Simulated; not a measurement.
## YSb, a known structure type with other elements, at an estimated volume

```xyz
2
Lattice="0.0000 3.1240 3.1240 3.1240 0.0000 3.1240 3.1240 3.1240 0.0000" Properties=species:S:1:pos:R:3 pbc="T T T"
Y     0.0000    0.0000    0.0000
Sb    3.1240    3.1240    3.1240
```

The numbers come from plane-wave PAW DFT: PBE, spin-orbit coupling, 420 eV, 9×9×9 Γ-centred k points, fermi-dirac occupations (width 0.1 eV). Nothing was relaxed.

The state carries no moments; the state need not be the lowest.

Formation energy: -1.18 eV an atom against the elements' usual phases (free molecules for gases, crystals otherwise, with no correction for O₂ or N₂), so it is bound against them; other compounds may still compete. Relaxing would lower it.
Charges: Bader charges in e: Y +1.64, Sb -1.64. In the mean Y gives up most and Sb takes most.
Stress: The pressure is -1.3 GPa (compression positive), so with the atoms held at these fractions the cell would first shrink.
Electronic structure: It is a metal, with about 0.3 states/eV a cell as the mean within 0.25 eV of the Fermi level, mostly Y d (55 %) and Sb p (41 %).

Origin: a known structure type with other elements, at an estimated volume, so it need not be a known compound.

Timing: the run behind this (2 atoms in its input) needed 31 s of wall time on 2 threads (processor not recorded). The program was a development build.
